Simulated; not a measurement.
Method: DFT PBE, scalar-relativistic, plane waves, PAW. All cells share a 420 eV cutoff and Γ-centred k meshes spaced at most about 0.3 Å⁻¹ (about 0.25 or finer for metals, 2π included). No spin polarisation.

These are static total energies at zero pressure.

Two forms of Sn2Sb2Te were relaxed alike.

A.

```xyz
10
Lattice="8.5822 0.0000 0.0000 0.0000 8.5822 0.0000 0.0000 0.0000 4.0154" Properties=species:S:1:pos:R:3 pbc="T T T"
Sn    7.3711    3.0800    2.0077
Sn    3.0800    1.2111    2.0077
Sn    5.5022    7.3711    2.0077
Sn    1.2111    5.5022    2.0077
Sb    5.6985    1.4074    0.0000
Sb    2.8837    7.1748    0.0000
Sb    1.4074    2.8837    0.0000
Sb    7.1748    5.6985    0.0000
Te    0.0000    0.0000    0.0000
Te    4.2911    4.2911    0.0000
```

B.

```xyz
5
Lattice="0.0000 8.2760 3.1464 3.0697 0.0000 3.1464 3.0697 8.2760 0.0000" Properties=species:S:1:pos:R:3 pbc="T T T"
Sn    3.0697    9.8896    3.4233
Sn    3.0697    6.6625    3.4233
Sb    1.5349    4.1380    1.3891
Sb    4.6046   12.4141    4.5354
Te    3.0697    8.2760    6.0440
```

Problem. Which is lower in energy, and by how much?

Solution. B is lower, by 96 meV/atom. A has space group P4/mbm (No. 127), 29.6 Å³/atom and no gap on its mesh; B has space group Fmm2 (No. 42), 32.0 Å³/atom and no gap. Counting Sb or Te atoms around Sn (for each partner element, those within 1.25 times its shortest distance or 1.15 times the sum of covalent radii, where it is the nearest in units of that sum or under 1.3), A has Sn 6 and B has Sn 7. The lower one is the more open, so pressure narrows the difference. In A, Sn is surrounded by 2 Sb at 3.10 Å, 4 Sb at 3.31 Å, 1 Sn at 3.43 Å, 4 Te at 3.87 Å and 2 Sn at 4.02 Å; Sb has 2 Sn at 3.10 Å, 2 Te at 3.21 Å and 4 Sn at 3.31 Å; around Te lie 4 Sb at 3.21 Å, 8 Sn at 3.87 Å and 2 Te at 4.02 Å. In B, Sn is surrounded by 1 Te at 3.08 Å, 2 Sb at 3.16 Å, 1 Sn at 3.23 Å, 2 Te at 3.51 Å and 2 Sb at 3.59 Å; around Sb lie 4 Sb at 3.07–3.15 Å, 2 Sn at 3.16 Å and 2 Sn at 3.59 Å; around Te lie 2 Sn at 3.08 Å and 4 Sn at 3.51 Å. Both come from invented guesses.

These runs have no spin–orbit coupling, which can matter for Sb and Te. Cells relaxed within their symmetry can be saddle points.
